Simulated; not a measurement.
The elements of this relaxed trial crystal are hidden behind letters.

```
lattice vectors (Å)
   4.3924    0.0000    0.0000
   0.0000    4.3924    0.0000
   0.0000    0.0000   18.5858
fractional positions
X 0.0000 0.0000 0.8321
X 0.0000 0.0000 0.1679
X 0.5000 0.5000 0.3340
X 0.0000 0.0000 0.5000
X 0.5000 0.5000 0.6660
Z 0.5000 0.5000 0.0000
Q 0.5000 0.0000 0.9149
Q 0.0000 0.5000 0.0851
Q 0.5000 0.0000 0.2510
Q 0.0000 0.5000 0.4170
Q 0.5000 0.0000 0.5830
Q 0.0000 0.5000 0.7490
```

Level of theory: DFT PBE, scalar-relativistic, plane waves, PAW. Cutoff 420 eV, Γ-centred 8×8×2 mesh (12-atom cell), Gaussian smearing of 0.01 eV, no spin polarisation.

```
Space group                               : P-4m2 (No. 115)
Conventional cell                         : a = 4.392 Å, c = 18.586 Å
Volume per atom                           : 29.88 Å³
Density                                   : 5.73 g/cm³
Energy over the elements                  : −0.562 eV/atom
Gap on the 8×8×2 mesh of the 12-atom cell : 0.20 eV
```

Energies are uncorrected and count from the elements' standard states at the same level.

Question: X is a d-block element of period 5, Z is a d-block element of period 6 and Q is a p-block element of period 4. Which elements are they?

Answer: X = Cd, Z = Hg, Q = Se, so the formula is Cd5HgSe6. Density times volume gives a mean mass of 5.73 × 29.88/1.6605 = 103.1 u per atom, and this set has 103.0 u. Cd on a site of symmetry 2mm has 4 Se at 2.68 Å; Hg is surrounded by 4 Se at 2.71 Å; Se on its first site is surrounded by 2 Cd at 2.68 Å and 2 Hg at 2.71 Å; 4 more sites not described. Other sets within the hints have nearly the same mass, so mass alone doesn't settle it; this one was computed.

These runs have no spin–orbit coupling, which can matter for Hg. Kohn–Sham gaps at this level usually fall short of measured ones. The missing spin–orbit coupling can work the other way here. Symmetry constrained the relaxation, so the result can be a saddle point.

Wall times with 12 atoms in the input, where recorded: PBE single point, 4.1 s; PBE cell relaxation, 59 s. They ran on 4 threads of Intel Xeon Platinum 8488C (Sapphire Rapids). Launch command: `dft run input.yaml --threads 4 --pin off --max-ram 8192MiB --backend cpu --events-out ev --progress --plain --runs-dir out`. This isn't a like-for-like benchmark. The hosts were shared with other jobs. The program was a development build.
